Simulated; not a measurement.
Theory: DFT PBE, scalar-relativistic, plane waves, PAW. Settings: cutoff 420 eV, Γ-centred meshes spaced at most about 0.3 Å⁻¹, and about 0.25 Å⁻¹ or finer for metals (2π included), Gaussian smearing. No spin polarisation.

Energies over the elements count from the elements' standard structures at the same level (O₂ as a molecule), with no fitted energy shifts.

These are static total energies at zero pressure. Larger cells and other orderings weren't all tried, so the list isn't exhaustive. No dispersion correction is applied, so the spacing and binding between layers, chains or molecules are poorly described. The zero gap may come from the functional, which often closes small gaps.

A search for Zn₂GeO₃ gave 6 distinct relaxed structures. Coordination counts O atoms around Ge and Zn (those within 1.25 times the shortest such distance or 1.15 times the sum of covalent radii; a plus sign parts nearer from farther groups; the shortest distance is added where it is long for a bond). Cells relaxed within their symmetry can be saddle points.

Question: Which structure of Zn₂GeO₃ came out lowest?

Answer: The one with space group P-4m2 (No. 115), reached from: Hf2CuSb3 type (P-4m2). It has a = 3.020 Å, c = 8.909 Å, 13.5 Å³/atom, no gap on the mesh. Zn has 5 O at 2.14–2.17 Å; around Ge lie 4 O at 2.14 Å; O on a site of symmetry -4m2 has 4 Ge at 2.14 Å; O on a site of symmetry 2mm has 5 Zn at 2.14–2.17 Å. Its energy over the elements is −0.88 eV/atom. Whether it is stable depends on the other phases of the system, which aren't compared here. An observed structure of this formula, if there is one, may be missing.

```cif
data_structure
_symmetry_space_group_name_H-M 'P-4m2'
_symmetry_Int_Tables_number 115
_cell_length_a 3.0201
_cell_length_b 3.0201
_cell_length_c 8.9093
_cell_angle_alpha 90.000
_cell_angle_beta 90.000
_cell_angle_gamma 90.000
_cell_volume 81.26
loop_
_atom_site_label
_atom_site_type_symbol
_atom_site_symmetry_multiplicity
_atom_site_Wyckoff_symbol
_atom_site_fract_x
_atom_site_fract_y
_atom_site_fract_z
_atom_site_occupancy
Zn1 Zn 2 g 0.00000 0.50000 0.61811 1
Ge1 Ge 1 a 0.00000 0.00000 0.00000 1
O1 O 1 b 0.50000 0.50000 0.00000 1
O2 O 2 g 0.00000 0.50000 0.37454 1
```

Question: How much higher is the P6/mmm structure with 11.9 Å³/atom and coordination Zn 6, Ge 12 from 3.1 Å (reached from: NdGa2Pt3 type (P6/mmm))?

Answer: 0.33 eV/atom. It has no gap on its mesh.

Question: How much higher is the P4/mmm structure with 12.4 Å³/atom and coordination Zn 1+4, Ge 2 (reached from: Er2Mg3Ru type (P4/mmm))?

Answer: 136 meV/atom. It has no gap on its mesh.

Some types were kept out of the candidates beforehand, so the set may lack a known form.
